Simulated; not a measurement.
GaP in the wurtzite structure was relaxed with 3 functionals, cell and atoms free, the symmetry of the start kept (meshes: PBE 12×12×4, r2SCAN 12×12×4, PBEsol 12×12×4). The calculation is spin-unpolarised, and the structure need not be a phase that has been made.

The r2SCAN result:
```xyz
4
Lattice="3.8421 0.0000 0.0000 -1.9211 3.3274 0.0000 0.0000 0.0000 6.3370" Properties=species:S:1:pos:R:3 pbc="T T T"
Ga    0.0000    2.2182    0.0037
Ga    1.9211    1.1091    3.1722
P     0.0000    2.2182    2.3726
P     1.9211    1.1091    5.5411
```

It is hexagonal, P6_3mc (No. 186); a = 3.842 Å, c = 6.337 Å in the conventional setting, 20.25 Å³ an atom. Ga is surrounded by 4 P at 2.36–2.37 Å; P is surrounded by 4 Ga at 2.36–2.37 Å.

(1) Order the functionals by the relaxed volume, smallest first.
A. PBEsol
B. PBE
C. r2SCAN

(2) How does the cell change with PBEsol?

(3) How does the cell change with PBE?

(4) Held at the r2SCAN cell, what mean stress does PBE find, and does its sign point to its own minimum?

Answers

(1) A (20.10 Å³/atom), C (20.25 Å³/atom), B (20.86 Å³/atom).

(2) a = 3.833 Å, c = 6.318 Å; the volume differs by -0.8 % from r2SCAN's. Around Ga lie 4 P at 2.35–2.36 Å; around P lie 4 Ga at 2.35–2.36 Å.

(3) a = 3.882 Å, c = 6.395 Å; the volume differs by +3.0 % from r2SCAN's. Ga is surrounded by 4 P at 2.38–2.39 Å; P is surrounded by 4 Ga at 2.38–2.39 Å.

(4) Yes. PBE +2.42 GPa, and its relaxed volume is +3.0 % from r2SCAN's. Compression counts positive, so a positive stress asks for a larger cell.

Wall-clock times with 4 atoms in the input: PBE band structure, 7.3 s; PBEsol relaxation, 21 s; PBE relaxation, 33 s; r2SCAN relaxation, 39 s. They ran on 2 threads (processor not recorded). Launch command: `dft run input.yaml --threads 2 --pin off --max-ram 2211MiB --backend cpu --events-out ev --progress --plain --runs-dir out`. This isn't a like-for-like benchmark. The program was a development build.
